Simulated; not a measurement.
All numbers below come from an electronic-structure code, DFT PBE, scalar-relativistic, plane waves, PAW. Cutoff 420 eV, Γ-centred meshes of about 0.25 Å⁻¹ or finer for metals and 0.3 Å⁻¹ for insulators (2π included), Gaussian smearing. No spin polarisation.

These relaxed cells of Mg2GeN3 both derive from the rock-salt structure, more or less distorted, and differ in how Mg and Ge are arranged on its sites.

Cell 1.

Space group P-3m1 (No. 164). a = 3.003 Å, b = 3.003 Å, c = 7.729 Å, α = 90.00°, β = 90.00°, γ = 120.00°
```csv
atom,site,symmetry,x,y,z
Mg,2d,3m.,0.3333,0.6667,0.6674
Ge,1a,-3m.,0.0000,0.0000,0.0000
N,2d,3m.,0.3333,0.6667,0.1438
N,1b,-3m.,0.0000,0.0000,0.5000
```

Cell 2.

Space group C2/m (No. 12). a = 5.249 Å, b = 9.113 Å, c = 5.323 Å, α = 90.00°, β = 109.31°, γ = 90.00°
| atom | site | symmetry | x | y | z |
| --- | --- | --- | --- | --- | --- |
| Mg | 2c | 2/m | 0.0000 | 0.0000 | 0.5000 |
| Mg | 4h | 2 | 0.5000 | 0.1628 | 0.5000 |
| Mg | 2b | 2/m | 0.5000 | 0.0000 | 0.0000 |
| Ge | 4g | 2 | 0.5000 | 0.3338 | 0.0000 |
| N | 8j | 1 | 0.7532 | 0.1762 | 0.2299 |
| N | 4i | m | 0.7736 | 0.0000 | 0.7671 |

Q: Which ordering is lower in energy, and by how much?

A: Cell 2 (C2/m) is lower; cell 1 (P-3m1) lies 14 meV/atom higher. Cell 2, 10.0 Å³/atom, no gap on its mesh: around Mg on a site of symmetry 2/m lie 6 N at 2.13–2.26 Å; Mg on a site of symmetry 2 has 6 N at 2.16–2.26 Å; Ge is surrounded by 6 N at 2.06–2.07 Å; N on a site of symmetry 1 is surrounded by 2 Ge at 2.06 Å and 4 Mg at 2.16–2.26 Å; 2 more sites not described. Cell 1, 10.1 Å³/atom, no gap on its mesh: Mg is surrounded by 6 N at 2.16–2.27 Å; around Ge lie 6 N at 2.06 Å; around N on a site of symmetry 3m lie 3 Ge at 2.06 Å and 3 Mg at 2.27 Å; around N on a site of symmetry -3m lie 6 Mg at 2.16 Å. Another cell of the search lies lower still, by 103 meV/atom.

The k mesh leaves some 4 meV/atom of noise in the energy of each metallic cell. In P-3m1 an odd number of electrons in the primitive cell allows no gap without spin; a larger cell or a magnetic state could open one. A magnetic state wasn't ruled out in cells without spin, among them P-3m1. Cells relaxed within their symmetry can be saddle points. Other orderings may lie lower.

The C2/m ordering is favoured by 14 meV/atom, a small preference that probably reflects how evenly the cations are shared among the anions. In P-3m1, Ge and Mg segregate into layers, leaving one N with only Mg neighbours and the other with 3 Ge and 3 Mg. The N described in C2/m instead has 2 Ge and 4 Mg, closer to local charge balance. The Ge–N distances are nearly identical in the two cells, so stronger Ge–N bonding is an unlikely cause.

The missing gap follows from composition: with Mg(II) and Ge(IV), the cations supply one electron too few per formula unit to make every N a nitride ion, which leaves holes in states expected to be mainly N 2p. Neither ordering is the ground state, as another cell lies 103 meV/atom lower. Tetrahedral Ge, usual in nitrides at ambient pressure, or N–N bonds that absorb the holes could account for that, though its structure isn't given. The energies don't address stability against loss of nitrogen, a plausible route for so electron-poor a nitride.

Cost: 3 of the runs behind this (PBE cell relaxation; inputs of 6 to 12 atoms) took 14 s to 2.4 min of wall time each, on one thread of Intel Xeon 6975P-C (Granite Rapids). Launch command: `dft run input.yaml --threads 1 --pin off --max-ram 2560MiB --backend cpu --events-out ev --progress --plain --runs-dir out`. The hosts were shared, and the program was a development build.
